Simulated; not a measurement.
CsBr in the wurtzite structure (no longer in that coordination), relaxed with r2SCAN, was run under altered settings. All numbers are computed, without spin polarisation but where a row says otherwise.

```yaml
crystal:
  lattice:
    - [6.21573, 0.00000, 0.00000]
    - [-3.10786, 5.38298, 0.00000]
    - [0.00000, 0.00000, 7.26210]
  atoms:
    - { symbol: Cs, position: [0.33333, 0.66667, 0.93749] }
    - { symbol: Cs, position: [0.66667, 0.33333, 0.43749] }
    - { symbol: Br, position: [0.33333, 0.66667, 0.43751] }
    - { symbol: Br, position: [0.66667, 0.33333, 0.93751] }
```

The base run's other keys:
```yaml
kpoints:
  mp_grid: { grid: [3, 3, 2] }
hamiltonian:
  xc: hse06
scf:
  occupations: { method: fixed }
  n_extra_bands: 5
```

It takes 12 iterations with 4735 plane waves at 420 eV and 6 k points, and leaves a mean stress of +0.09 GPa. The gap over this mesh is 5.141 eV.

Outcomes, with energy and stress as changes against the base:
```csv
setting,outcome,ΔF (meV/atom),Δ mean stress (GPa),gap on the mesh (eV),iterations
scf.exx.max_outer_iter: 1,refused,–,–,–,–
"PBE hybrid, exx coeff 0.3, omega 0.5 1/Å",converged,–,0.0,4.702,12
basis.ecutwfc: 900,converged,-1.7,0.0,5.141,11
```
A dash marks a value that wasn't obtained or can't be compared. Stress is positive in compression. The base's mesh is coarse for a hybrid, so its own values aren't converged.

- scf.exx.max_outer_iter: 1. The program doesn't start. Error: invalid value for `scf.exx.max_outer_iter`: an exchange loop that starts behind the semilocal warm-up accepts no state before cycle 2, and this deck runs one: type 2 or more, or drop the key
- PBE hybrid, exx coeff 0.3, omega 0.5 1/Å. That is 30 % exact exchange, screened with ω = 0.5 1/Å, against HSE06's 25 % screened at 0.208 1/Å. The mean stress moves by 0.0 GPa and the gap on the mesh by -0.439 eV (to 4.702). Totals of different functionals aren't comparable.
- basis.ecutwfc: 900. 14903 plane waves in place of 4735. The free energy moves by -1.7 meV an atom, the mean stress by 0.0 GPa and the gap on the mesh by 0.000 eV (to 5.141). The base cutoff was converged to that degree.

Spin-orbit coupling is left out.

The program warns that its thresholds are loose for a hybrid's stress.

The meshes of the hybrids are coarse, so their gaps aren't converged to the digits shown.
